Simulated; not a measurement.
A free-standing buckled honeycomb monolayer of SbBi at its r2SCAN geometry, run in a plane-wave code at 3 levels of theory. All values are calculated for a non-magnetic cell, which may be hypothetical.

The PBE+SOC input:
```yaml
crystal:
  lattice:
    - [4.2140010007, 0.0, 0.0]
    - [-2.1070005003, 3.6494319182, 0.0]
    - [0.0, 0.0, 26.9511913728]
  atoms:
    - { symbol: Sb, position: [0.3333333333, 0.6666666667, 0.3138540862] }
    - { symbol: Bi, position: [0.6666666667, 0.3333333333, 0.3753768806] }
  periodic: [true, true, false]
kpoints:
  mp_grid: { grid: [12, 12, 1] }
  band_path:
    path: [[0.0, 0.0, 0.0], [0.5, 0.0, 0.0], [0.3333333333, 0.3333333333, 0.0]]
    npoints: 1
hamiltonian:
  xc: pbe
scf:
  occupations: { method: fermi_dirac, width: 0.02 }
  n_extra_bands: 8
magnetization:
  noncollinear: true
  spin_orbit: true
output:
  forces: true
  stress: true
  eigenvalues: true
```

Main results, then, where recorded, the levels near the gap in eV from the Fermi energy (columns number the bands from 0), one row a point of the path (Γ, M, K):
```
Crystal: 2 atoms, lattice volume = 414.475 Å³
Symmetry: 6 space group operations + 6 with time reversal
Magnetic group: BNS 156.50 (UNI 1280)
```
```
Basis set: ecut = 420 eV, 8053 PW (Γ)
k-points: 19 of 144 (time reversal used)
SCF converged after 8 iterations
Free energy (F): -18925.063074 eV
Fermi energy:    -3.823112 eV
--- Forces (eV/Å), atoms counted from 1 ---
  atom   1  Sb      0.00000      0.00000    -0.30935
  atom   2  Bi      0.00000      0.00000      0.30934
--- 2D stress c σ (N/m, compression-positive) ---
        0.625436       0.000000       0.000000
        0.000000       0.625436       0.000000
        0.000000       0.000000       0.000000
  P = ½ c Tr σ = 0.6254 N/m
```
```tsv
band_24	band_25	band_26	band_27	band_28	band_29	band_30	band_31	band_32	band_33	band_34	band_35
-2.043	-2.043	-0.716	-0.716	-0.207	-0.207	0.207	0.207	1.619	1.619	2.585	2.585
-3.861	-3.861	-2.674	-2.674	-1.813	-1.813	0.779	0.779	1.753	1.753	2.826	2.826
-4.450	-3.913	-3.126	-2.526	-2.490	-2.268	0.628	0.988	2.241	2.822	2.848	2.974
```

PBE+SOC gives a direct gap of 0.41 eV at Γ.

**Question.** In the first input these blocks are replaced (the band path and keys that only write files left aside):
```yaml
kpoints:
  mp_grid: { grid: [6, 6, 1] }
hamiltonian:
  xc: hse06
scf:
  occupations: { method: fixed }
  n_extra_bands: 8
output:
  eigenvalues: true
```
What comes out?

**Answer.**
```
Basis set: ecut = 420 eV, 8053 PW (Γ)
k-points: 7 of 36 (time reversal used)
Exchange kernel: α = 0.2500, screened, ω = 0.2079 Å⁻¹, Wigner–Seitz truncation, v(0) = 1046.8562 eV·Å³, q-mesh 6×6×1
hybrid outer 1: dexx = +5.802e-3 eV, tail = 4.41e-5 eV
hybrid outer 2: dexx = +4.893e-7 eV, tail = 4.37e-8 eV, Δε = 2.09e-3 eV
hybrid SCF converged: 2 outer / 10 inner (+8 warm-up)
Free energy (F): -18899.206011 eV
Fermi energy:    -4.275540 eV
```
```tsv
band_24	band_25	band_26	band_27	band_28	band_29	band_30	band_31	band_32	band_33	band_34	band_35
-2.061	-2.061	-0.536	-0.536	0.000	0.000	0.802	0.802	2.296	2.296	3.346	3.346
-4.041	-4.041	-2.740	-2.740	-1.761	-1.761	1.379	1.379	2.415	2.415	3.613	3.613
-4.707	-4.095	-3.249	-2.571	-2.524	-2.290	1.221	1.610	2.996	3.602	3.626	3.753
```
HSE06+SOC gives a direct gap of 0.80 eV at Γ.

r2SCAN0. Against the first input these blocks differ (the band path and keys that only write files left aside):
```yaml
kpoints:
  mp_grid: { grid: [6, 6, 1] }
hamiltonian:
  xc: r2scan0
scf:
  occupations: { method: fixed }
  n_extra_bands: 4
```
(magnetization left out)

```
Basis set: ecut = 500 eV, 10569 PW (Γ)
k-points: 7 of 36 (time reversal used)
Exchange kernel: α = 0.2500, full range, Wigner–Seitz truncation, v(0) = 20834.4076 eV·Å³, q-mesh 6×6×1
hybrid outer 1: dexx = +4.869e-3 eV, tail = 2.16e-5 eV
hybrid outer 2: dexx = +6.734e-7 eV, tail = 6.46e-9 eV, Δε = 1.32e-3 eV, ΔF = 9.36e-3 eV/Å
hybrid outer 3: dexx = +2.323e-10 eV, tail = 1.75e-10 eV, Δε = 2.26e-5 eV, ΔF = 1.47e-4 eV/Å
hybrid SCF converged: 3 outer / 14 inner (+5 warm-up)
Free energy (F): -18907.403780 eV
Fermi energy:    -5.303451 eV
--- Forces (eV/Å), atoms counted from 1 ---
  atom   1  Sb      0.00000      0.00000      0.26852
  atom   2  Bi      0.00000      0.00000    -0.26851
--- 2D stress c σ (N/m, compression-positive) ---
       -0.524925       0.000000       0.000000
        0.000000      -0.524925       0.000000
        0.000000       0.000000       0.000000
  P = ½ c Tr σ = -0.5249 N/m
```
```tsv
band_12	band_13	band_14	band_15	band_16	band_17
-0.732	0.000	0.000	2.309	4.068	4.068
-3.476	-1.757	-1.757	2.808	3.753	4.954
-3.875	-2.257	-2.095	2.759	4.898	4.931
```

The r2SCAN0 gap is direct at Γ: 2.31 eV. With the atoms held, the mean in-plane stress is -0.5 N/m (compression positive). (The program warns that its thresholds are loose for a hybrid's stress.)

The hybrids run on coarser meshes, which limits their stresses and small splittings of levels.

Totals of different functionals, or with and without spin-orbit coupling, can't be compared.

Only the levels marked +SOC include spin-orbit coupling.

The meshes of the hybrids are coarse, so their gaps aren't converged to the digits shown.

For some runs the program warns that the potential is rough where the density is thin, which bears on empty states near the vacuum.

Time and hardware: 6 timed runs behind this (inputs of 2 atoms) took 9.7 to 95 s of wall time each (median 40 s), on 2 threads of AMD EPYC 7R13 (Zen 3), plus one NVIDIA H100 GPU for 5 of the runs. For example: PBE band structure, 9.7 s on 2 threads; r2SCAN relaxation, 35 s on one NVIDIA H100 GPU, with 2 threads; PBE relaxation, 45 s on one NVIDIA H100 GPU, with 2 threads; r2SCAN0 single point, 76 s on one NVIDIA H100 GPU, with 2 threads. This isn't a like-for-like benchmark. The hosts were shared with other jobs. The program was a development build.
